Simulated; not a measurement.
**HgAsHO, a known structure type with other elements, at an estimated volume**

```
O As H Hg
1.0
     5.27395    0.00000    0.00000
     0.00000    6.29091    0.00000
     0.00000    0.00000    7.28661
O As H Hg
4 4 4 4
Direct
  0.53480 0.09650 0.12220
  0.96520 0.90350 0.62220
  0.03480 0.40350 0.87780
  0.46520 0.59650 0.37780
  0.40990 0.10760 0.62330
  0.09010 0.89240 0.12330
  0.90990 0.39240 0.37670
  0.59010 0.60760 0.87670
  0.35650 0.00760 0.13050
  0.14350 0.99240 0.63050
  0.85650 0.49240 0.86950
  0.64350 0.50760 0.36950
  0.24590 0.50660 0.61590
  0.25410 0.49340 0.11590
  0.74590 0.99340 0.38410
  0.75410 0.00660 0.88410
```

Level: r2SCAN, no spin polarisation; 500 eV; 7×6×5 Γ-centred mesh; gaussian occupations (width 0.0387 eV); the program, fixed geometry.

**Question.** Which element gives electrons and which takes them?

**Answer.** Bader charges in e: Hg +0.59, As +0.01, H +0.36, O -0.95. In the mean Hg gives up most and O takes most.

**Question.** Metal or insulator?

**Answer.** It is a metal, with about 6.7 states/eV a cell as the mean within 0.25 eV of the Fermi level, mostly As p (55 %) and O p (29 %).

**Question.** Is the cell too large or too small?

**Answer.** The pressure is 7.8 GPa (compression positive), so with the atoms held at these fractions the cell would first expand; the forces are large, so a full relaxation may end otherwise. The principal stresses 4.8, 5.0, 13.7 GPa differ, so its shape would change too.

**Question.** Which atom feels the largest force, and which way?

**Answer.** The largest is on As6 (and as large on other atoms): 3.51 eV/Å, components (-3.33, -0.98, 0.47). It makes 166° with the line to a nearest neighbour, H9 at 1.58 Å, pointing away from it.

Origin: a known structure type with other elements, at an estimated volume, so it need not be a known compound. Caveats: many states at the Fermi level without spin polarisation, so a magnetic state may lie lower; atoms or cell far from equilibrium.

The run behind this (16 atoms in its input) took 7.1 min of wall time on one thread (processor not recorded). The program was a development build.
